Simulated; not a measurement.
Molecular dynamics on a 2×2×1 supercell (16 atoms) of CdSe (wurtzite), relaxed with r2SCAN. Forces come from PBE in a plane-wave code: a Langevin thermostat at fixed volume, 450 K, steps of 3 fs. Classical nuclei, no spin polarisation; a few dozen steps show the first response, not equilibrium.

```yaml
crystal:
  lattice:
    - [8.6814473318, -1.0e-10, 0.0]
    - [-4.3407236658, 7.5183539309, 0.0]
    - [0.0, 0.0, 7.0766459782]
  atoms:
    - { symbol: Cd, position: [0.1666666667, 0.3333333333, -0.0004760038] }
    - { symbol: Cd, position: [0.3333333333, 0.1666666667, 0.4995239962] }
    - { symbol: Se, position: [0.1666666667, 0.3333333333, 0.3754760038] }
    - { symbol: Se, position: [0.3333333333, 0.1666666667, 0.8754760038] }
    - { symbol: Cd, position: [0.1666666667, 0.8333333333, -0.0004760038] }
    - { symbol: Cd, position: [0.3333333333, 0.6666666667, 0.4995239962] }
    - { symbol: Se, position: [0.1666666667, 0.8333333333, 0.3754760038] }
    - { symbol: Se, position: [0.3333333333, 0.6666666667, 0.8754760038] }
    - { symbol: Cd, position: [0.6666666667, 0.3333333333, -0.0004760038] }
    - { symbol: Cd, position: [0.8333333333, 0.1666666667, 0.4995239962] }
    - { symbol: Se, position: [0.6666666667, 0.3333333333, 0.3754760038] }
    - { symbol: Se, position: [0.8333333333, 0.1666666667, 0.8754760038] }
    - { symbol: Cd, position: [0.6666666667, 0.8333333333, -0.0004760038] }
    - { symbol: Cd, position: [0.8333333333, 0.6666666667, 0.4995239962] }
    - { symbol: Se, position: [0.6666666667, 0.8333333333, 0.3754760038] }
    - { symbol: Se, position: [0.8333333333, 0.6666666667, 0.8754760038] }
kpoints:
  mp_grid: { grid: [3, 3, 2] }
hamiltonian:
  xc: pbe
scf:
  occupations: { method: fermi_dirac, width: 0.039 }
md:
  ensemble: nvt_langevin
  temperature: 450
  timestep: 3.0
  n_steps: 30
  initial_velocities: maxwell_boltzmann
  seed: 6589
```

Command: `dft run input.yaml --threads 4 --pin off --max-ram 3686MiB --backend cpu --events-out ev --progress --plain --runs-dir out`. It ended after 7.6 min on 4 threads of Arm Neoverse V2, with other jobs on the host, load about 0.5 per core; peak host memory 2.3 GiB.

| step | t (fs) | T (K) | free energy F from step 0 (meV/atom) | kinetic energy (meV/atom) | largest force (eV/Å) |
| --- | --- | --- | --- | --- | --- |
| 0 | 0 | 422 | 0.0 | 54.5 | 0.00 |
| 1 | 3 | 372 | 0.3 | 48.0 | 0.12 |
| 2 | 6 | 362 | 1.2 | 46.8 | 0.24 |
| 3 | 9 | 367 | 2.6 | 47.5 | 0.36 |
| 4 | 12 | 358 | 4.4 | 46.3 | 0.47 |
| 5 | 15 | 327 | 6.7 | 42.3 | 0.59 |
| 6 | 18 | 334 | 9.5 | 43.2 | 0.71 |
| 7 | 21 | 326 | 12.6 | 42.2 | 0.84 |
| 8 | 24 | 319 | 15.9 | 41.3 | 0.96 |
| 9 | 27 | 334 | 19.3 | 43.1 | 1.07 |
| 10 | 30 | 311 | 22.7 | 40.2 | 1.17 |
| 11 | 33 | 310 | 25.8 | 40.1 | 1.26 |
| 12 | 36 | 263 | 28.7 | 34.0 | 1.34 |
| 13 | 39 | 259 | 31.4 | 33.4 | 1.41 |
| 14 | 42 | 247 | 33.7 | 31.9 | 1.46 |
| 15 | 45 | 237 | 35.5 | 30.6 | 1.51 |
| 16 | 48 | 265 | 36.8 | 34.3 | 1.53 |
| 17 | 51 | 256 | 37.7 | 33.1 | 1.54 |
| 18 | 54 | 268 | 38.1 | 34.6 | 1.54 |
| 19 | 57 | 296 | 38.0 | 38.3 | 1.51 |
| 20 | 60 | 301 | 37.5 | 38.9 | 1.48 |
| 21 | 63 | 289 | 37.0 | 37.4 | 1.44 |
| 22 | 66 | 268 | 36.3 | 34.7 | 1.39 |
| 23 | 69 | 272 | 35.5 | 35.1 | 1.32 |
| 24 | 72 | 315 | 34.6 | 40.7 | 1.28 |

The temperature starts at 422 K, is lowest at step 15 (237 K, 45 fs) and ends at 315 K. The thermostat hasn't had time to restore it. The atoms start on their lattice sites with kinetic energy alone, so much of it first passes into potential energy. By the last step the atoms have moved 0.14 Å in the root mean square, the drift of the whole cell taken out, 0.26 Å at most. The job's limit cut the run after 24 of 30 steps.

Positions (Å) and forces (eV/Å) at step 24:
```
Cd  -0.006   2.553   0.052     0.051   0.286  -0.531
Cd   2.138   1.329   3.490     0.183  -0.342   0.090
Se  -0.070   2.384   2.549     0.331   0.692   0.962
Se   2.093   1.395   6.184     0.605  -0.588  -0.223
Cd  -2.193   6.349  -0.032    -0.750   0.081  -0.402
Cd   0.122   4.962   3.581    -0.181  -0.085  -0.548
Se  -2.086   6.259   2.549     0.149   0.079   0.715
Se  -0.125   5.030   6.166     0.120  -0.104   0.045
Cd   4.515   2.374  -0.031    -0.566  -0.101   0.385
Cd   6.569   1.235   3.636    -0.374  -0.297  -0.342
Se   4.406   2.419   2.688    -0.058   0.295  -0.191
Se   6.644   1.225   6.202    -0.151  -0.546   0.121
Cd   2.076   6.185  -0.061     0.174   0.082   0.188
Cd   4.438   5.049   3.478     0.008  -0.377   0.300
Se   2.247   6.242   2.630    -0.237   0.025   0.017
Se   4.183   4.808   6.262     0.696   0.900  -0.586
```
